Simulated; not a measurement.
The calculation used DFT PBE, scalar-relativistic, plane waves, PAW. All cells share a 420 eV cutoff and Γ-centred k meshes spaced at most about 0.3 Å⁻¹ (about 0.25 or finer for metals, 2π included). No spin polarisation.

Each guess is relaxed in cell and atoms at zero pressure, on a coarse mesh first where it starts far from rest and then on a converged one. The steps can't lower the symmetry of the start, but it can rise. Energies are static (0 K, no zero-point motion).

Two unrelaxed guesses for CaZr2N2:

A.

```cif
data_structure
_symmetry_space_group_name_H-M 'P-3m1'
_symmetry_Int_Tables_number 164
_cell_length_a 4.2002
_cell_length_b 4.2002
_cell_length_c 5.0802
_cell_angle_alpha 90.000
_cell_angle_beta 90.000
_cell_angle_gamma 120.000
_cell_volume 77.62
loop_
_atom_site_label
_atom_site_type_symbol
_atom_site_symmetry_multiplicity
_atom_site_Wyckoff_symbol
_atom_site_fract_x
_atom_site_fract_y
_atom_site_fract_z
_atom_site_occupancy
Ca1 Ca 1 a 0.00000 0.00000 0.00000 1
Zr1 Zr 2 d 0.33333 0.66667 0.32897 1
N1 N 2 c 0.00000 0.00000 0.36679 1
```

B.

```cif
data_structure
_symmetry_space_group_name_H-M 'P-3m1'
_symmetry_Int_Tables_number 164
_cell_length_a 4.0646
_cell_length_b 4.0646
_cell_length_c 6.6115
_cell_angle_alpha 90.000
_cell_angle_beta 90.000
_cell_angle_gamma 120.000
_cell_volume 94.59
loop_
_atom_site_label
_atom_site_type_symbol
_atom_site_symmetry_multiplicity
_atom_site_Wyckoff_symbol
_atom_site_fract_x
_atom_site_fract_y
_atom_site_fract_z
_atom_site_occupancy
Ca1 Ca 1 a 0.00000 0.00000 0.00000 1
Zr1 Zr 2 d 0.33333 0.66667 0.63150 1
N1 N 2 d 0.33333 0.66667 0.24600 1
```

Question: Where do they end, and which end is lower?

Answer: B ends lower, by 148 meV/atom. A: P-3m1 at 15.5 Å³/atom → P-3m1 at 19.1 Å³/atom; B: P-3m1 at 18.9 Å³/atom → P-3m1 at 16.0 Å³/atom. Counting N atoms around Ca and Zr (those within 1.25 times the shortest such distance or 1.15 times the sum of covalent radii, 1.27 where that leaves under three), the end of A has Ca 2, Zr 3 and the end of B has Ca 6, Zr 3. End of A. Conventional cell: a = 3.506 Å, c = 8.987 Å. Ca is surrounded by 2 N at 2.39 Å, 6 Ca at 3.51 Å and 6 Zr at 3.62 Å; Zr is surrounded by 3 N at 2.12 Å, 9 Zr at 3.51–3.60 Å and 3 Ca at 3.62 Å; N is surrounded by 3 Zr at 2.12 Å and 1 Ca at 2.39 Å. End of B. Conventional cell: a = 3.345 Å, c = 8.233 Å. Ca is surrounded by 6 N at 2.54 Å and 6 Zr at 3.31 Å; around Zr lie 3 N at 2.19 Å and 3 Ca at 3.31 Å; N has 3 Zr at 2.19 Å and 3 Ca at 2.54 Å.

Ends held by symmetry can be saddle points. Neither end is the lowest form computed: that has space group P6_3mc (No. 186) and lies 113 meV/atom below the better end. Some candidate types were left out of the draw beforehand, so a known form may be missing.
